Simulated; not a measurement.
The calculation used an electronic-structure code, DFT PBE, scalar-relativistic, plane waves, PAW. Settings: cutoff 420 eV, Γ-centred meshes spaced at most about 0.3 Å⁻¹ (2π included), Gaussian smearing. No spin polarisation.

These are static total energies at zero pressure.

Two relaxed structures of Cd3HgS4:

A.

```yaml
crystal:
  lattice:
    - [5.94219, 0.00000, 0.00000]
    - [0.00000, 5.94219, 0.00000]
    - [0.00000, 0.00000, 5.94219]
  atoms:
    - { symbol: Cd, position: [0.50000, 0.00000, 0.50000] }
    - { symbol: Cd, position: [0.50000, 0.50000, 0.00000] }
    - { symbol: Cd, position: [0.00000, 0.50000, 0.50000] }
    - { symbol: Hg, position: [0.00000, 0.00000, 0.00000] }
    - { symbol: S, position: [0.25189, 0.74811, 0.74811] }
    - { symbol: S, position: [0.25189, 0.25189, 0.25189] }
    - { symbol: S, position: [0.74811, 0.74811, 0.25189] }
    - { symbol: S, position: [0.74811, 0.25189, 0.74811] }
```

B.

```yaml
crystal:
  lattice:
    - [4.20595, 0.00000, 0.00000]
    - [0.00000, 4.20595, 0.00000]
    - [0.00000, 0.00000, 11.86280]
  atoms:
    - { symbol: Cd, position: [0.00000, 0.00000, 0.00000] }
    - { symbol: Cd, position: [0.50000, 0.50000, 0.24854] }
    - { symbol: Cd, position: [0.50000, 0.50000, 0.75146] }
    - { symbol: Hg, position: [0.00000, 0.00000, 0.50000] }
    - { symbol: S, position: [0.50000, 0.00000, 0.37243] }
    - { symbol: S, position: [0.00000, 0.50000, 0.62757] }
    - { symbol: S, position: [0.50000, 0.00000, 0.87574] }
    - { symbol: S, position: [0.00000, 0.50000, 0.12426] }
```

Question: Which placement of the atoms is lower in energy, and by how much?

Answer: They are level within the accuracy (under 1 meV/atom apart). The two share one framework of sites and differ in which element sits where. A has Cd and Hg ordered on zinc blende sites, space group P-43m (No. 215), 26.2 Å³/atom and a gap of 0.62 eV on its mesh; B has Cd and Hg ordered on zinc blende sites, space group P-4m2 (No. 115), 26.2 Å³/atom and a gap of 0.59 eV. Counting S atoms around Cd and Hg (those within 1.25 times the shortest such distance or 1.15 times the sum of covalent radii, 1.27 where that leaves under three), A and B both have Cd 4, Hg 4. Both come from invented guesses. Shaken at random and relaxed again, A came back. Shaken at random and relaxed again, B came back.

These runs have no spin–orbit coupling, which can matter for Hg. Kohn–Sham gaps at this level usually fall short of measured ones. The missing spin–orbit coupling can work the other way here.
